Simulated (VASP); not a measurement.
Runs of VASP 6.6.1 on Ta2Be. Symmetry: F-43m, No. 216, cubic system. Conventional cell: a = 7.272 Å, b = 7.272 Å, c = 7.272 Å, α = 90.00°, β = 90.00°, γ = 90.00°. Around Ta (site symmetry -43m) lie 4 Ta at 3.15 Å. Ta (site symmetry -43m) has 4 Ta at 3.15 Å and 4 Be at 3.15 Å as nearest neighbours. Around Be (site symmetry -43m) lie 4 Ta at 3.15 Å. The cell was built by a generator and needn't be a form met in nature.

```csv
task,level,potentials or basis,cell,k mesh,cutoff (eV),smearing,grid for exact exchange (PRECFOCK),mesh quality,gap on the mesh (eV),pressure (GPa),relaxed volume (Å³/atom)
relaxation of cell and atoms,LDA,"VASP PAW LDA potentials, release 64 (Ta_pv, Be)",relaxed,6 × 6 × 6,600,methfessel-paxton 0.1 eV,-,not flagged,none,0.0,(a)
single point,PBE,"VASP PAW PBE potentials, release 64 (Ta_pv, Be)",as given,6 × 6 × 6,520,fermi-dirac 0.05 eV,-,not flagged,none,-20.5,-
single point,HSE03+TS,"VASP PAW PBE potentials, release 64 (Ta, Be)",as given,4 × 4 × 4,500,gaussian 0.1 eV,Fast,coarse,none,-24.5,-
relaxation of cell and atoms,PBE,"VASP PAW PBE potentials, release 64 (Ta_pv, Be)",relaxed,6 × 6 × 6,600,methfessel-paxton 0.1 eV,-,not flagged,none,0.0,19.27
```

Alike in all rows: no spin polarisation.

Q: Fill in the values left out.

A: (a) 18.07.

Caveats: some runs use coarse meshes; the volume moved by over 15 % at a fixed basis, so the end points are rough (some runs); so large a pressure means that the cell lies far from this level's equilibrium, or that cutoff or potentials fall short (some runs); atom-pairwise D2, TS and ULG terms overbind metals (some runs); the potentials were made for another functional, which shifts forces and pressure (some runs); pairwise dispersion overbinds metals, which lowers pressure and volume (some runs).

A k mesh can miss the band edges, and the runs leave out spin-orbit coupling on Ta.

A gap of «none» marks a metal or a gap under the smearing width.

The runs don't all hold the same shells in valence.

Time and hardware: 4 timed runs behind this (inputs of 3 atoms) needed 32 s to 6.7 min of wall time each, on one MPI rank of AMD EPYC 7R13 (Zen 3). Among them: PBE single point, 32 s; PBE cell relaxation, 86 s; LDA cell relaxation, 2.1 min. The times give a sense of scale, and aren't a controlled comparison. The hosts were shared with other jobs.
